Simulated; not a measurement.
The elements of this relaxed trial crystal are hidden behind letters.

```
lattice vectors (Å)
   3.9417    0.0000    0.0000
  -1.9709    3.4136    0.0000
   0.0000    0.0000    8.1711
fractional positions
X 0.6667 0.3333 0.3945
Z 0.6667 0.3333 0.9995
Z 0.0000 0.0000 0.7409
Q 0.0000 0.0000 0.3602
```

Theory: DFT PBE, scalar-relativistic, plane waves, PAW. Plane waves to 420 eV, a 12×12×6 mesh through Γ for the 4-atom cell and 0.10 eV Gaussian smearing; no spin polarisation.

```
Space group                                : P3m1 (No. 156)
Conventional cell                          : a = 3.942 Å, c = 8.171 Å
Volume per atom                            : 27.49 Å³
Density                                    : 7.25 g/cm³
Energy over the elements                   : −0.13 eV/atom
Gap on the 12×12×6 mesh of the 4-atom cell : 0 eV (a metal)
```

Energies are uncorrected and count from the elements' standard states at the same level.

Task: X is a p-block element of period 6, Z is a p-block element of period 5 and Q is a p-block element of period 2. Which elements are they?

Result: X = Bi, Z = Te, Q = O, so the formula is BiTe2O. Density times volume gives a mean mass of 7.25 × 27.49/1.6605 = 120.0 u per atom, and this set has 120.0 u. Bi has 3 O at 2.29 Å, 1 Te at 3.23 Å and 3 Te at 3.63 Å; around Te on its first site lie 3 Te at 3.11 Å, 1 Bi at 3.23 Å, 3 O at 3.72 Å and 6 Te at 3.94 Å; O is surrounded by 3 Bi at 2.29 Å, 1 Te at 3.11 Å and 3 Te at 3.72 Å; 1 more site not described. Other sets within the hints have nearly the same mass, so mass alone doesn't settle it; this one was computed.

These runs have no spin–orbit coupling, which can matter for Bi and Te. An odd number of electrons in the primitive cell allows no gap without spin; a larger cell or a magnetic state could open one. The cell is a metal run without spin; a magnetic state may lie lower. Symmetry constrained the relaxation, so the result can be a saddle point. Another cell of the same search, in Pmc2_1, lies 38 meV/atom lower, so this cell isn't the stable form at this level.

Time and hardware: 3 of the runs behind this (PBE cell relaxation; inputs of 4 to 8 atoms) needed 47 s to 2.3 min of wall time each, on 1 to 4 threads of Intel Xeon Platinum 8488C (Sapphire Rapids). Launch command of the longest: `dft run input.yaml --threads 1 --pin off --max-ram 2560MiB --backend cpu --events-out ev --progress --plain --runs-dir out`. The hosts were shared with other jobs. The program was a development build.
